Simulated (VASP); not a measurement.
# MgSnO2: relaxation of cell and atoms with PBE

Crystal: MgSnO2.

```
Mg Sn O
1.0
     1.51842    0.87666    7.06391
    -1.51842    0.87666    7.06391
     0.00000   -1.75332    7.06391
Mg Sn O
1 1 2
Direct
  0.50000 0.50000 0.50000
  0.00000 0.00000 0.00000
  0.26400 0.26400 0.26400
  0.73600 0.73600 0.73600
```

The cell was built by a generator and needn't be a form met in nature.

| Property | Result |
| --- | --- |
| Program | VASP 6.6.1 |
| Task | relaxation of cell and atoms |
| Functional | PBE |
| Potentials or basis | VASP PAW PBE potentials, release 64 (Mg, Sn_d, O) |
| Cutoff | 520 eV |
| k mesh | 6 × 6 × 6 |
| Occupations | gaussian, width 0.15 eV |
| Spin | no spin polarisation |
| Further INCAR settings | PREC = Normal; ALGO = Fast; EDIFF = 0.0001; IBRION = 2; EDIFFG = -0.08; NSW = 24; ISIF = 3 |

The relaxed volume is 12.86 Å³/atom and the relaxed cell is a = 6.043 Å, b = 6.043 Å, c = 6.043 Å, α = 30.84°, β = 30.84°, γ = 30.84°. The space group after relaxing (to 0.05 Å) is R-3m (No. 166), the energy gained by relaxing is 895.1 meV/atom and the ionic steps are 17. The pressure after relaxing is 0.4 GPa and the largest force after relaxing is 0.073 eV/Å. The band gap on the k mesh is 0.08 eV, indirect (least direct gap 1.35 eV).

Forces on the atoms (eV/Å):
```
Mg   0.000  0.000  0.000
Sn   0.000  0.000  0.000
O    0.000  0.000  0.073
O    0.000  0.000 -0.073
```

Stress tensor (GPa, compression positive):
```
 0.82  0.00  0.00
 0.00  0.82  0.00
 0.00  0.00 -0.32
```

Step by step:
```csv
step,energy change (eV),largest force (eV/Å),pressure (GPa),volume (Å³)
1,0.0000,0.1054,5.39,56.42
2,-0.7618,0.7993,0.51,60.05
3,-1.0753,1.6003,-3.91,62.91
4,-1.1240,1.8764,-5.67,63.91
5,-1.8123,2.5741,-4.29,59.98
6,-0.6674,0.3394,16.76,45.44
7,-1.7161,2.1241,1.14,53.97
8,-2.2684,0.9774,0.65,52.62
9,-2.3617,0.0562,0.55,51.74
10,-2.9418,0.6866,2.15,51.48
11,-2.8555,2.8781,7.91,49.04
12,-3.1969,1.7075,3.69,50.68
13,-3.5311,0.5221,-4.11,53.72
14,-3.5313,0.5567,-4.01,53.61
15,-3.5665,0.2044,3.42,50.46
16,-3.5804,0.0850,0.28,51.50
17,-3.5804,0.0731,0.44,51.46
```

Final structure:
```
Mg Sn O
1.0
     1.60710    0.92786    5.75133
    -1.60710    0.92786    5.75133
     0.00000   -1.85572    5.75133
Mg Sn O
1 1 2
Direct
  0.50000 0.50000 0.50000
  0.00000 0.00000 0.00000
  0.23207 0.23207 0.23207
  0.76793 0.76793 0.76793
```

Levels at points of the mesh, in eV from the valence-band top:
```tsv
k point	band 12	band 13	band 14	band 15	band 16	band 17
(0.00, 0.00, 0.00)	-2.18	-1.85	-1.85	2.78	6.15	8.42
(0.50, 0.00, 0.00)	-2.69	-2.53	-0.33	1.22	4.93	5.94
(0.50, 0.50, 0.00)	-2.45	-2.12	-1.53	0.08	5.46	5.78
(0.50, 0.50, 0.50)	-1.77	-1.77	0.00	1.35	6.91	8.56
```

Run time: 9.9 min on 1 thread of AMD EPYC 9R45 96-Core Processor (Zen 5), with other jobs on the host, peak memory 0.26 GiB.

Caveat: spin-orbit coupling is left out, which moves the levels of the heavy elements. A k mesh can miss the band edges.
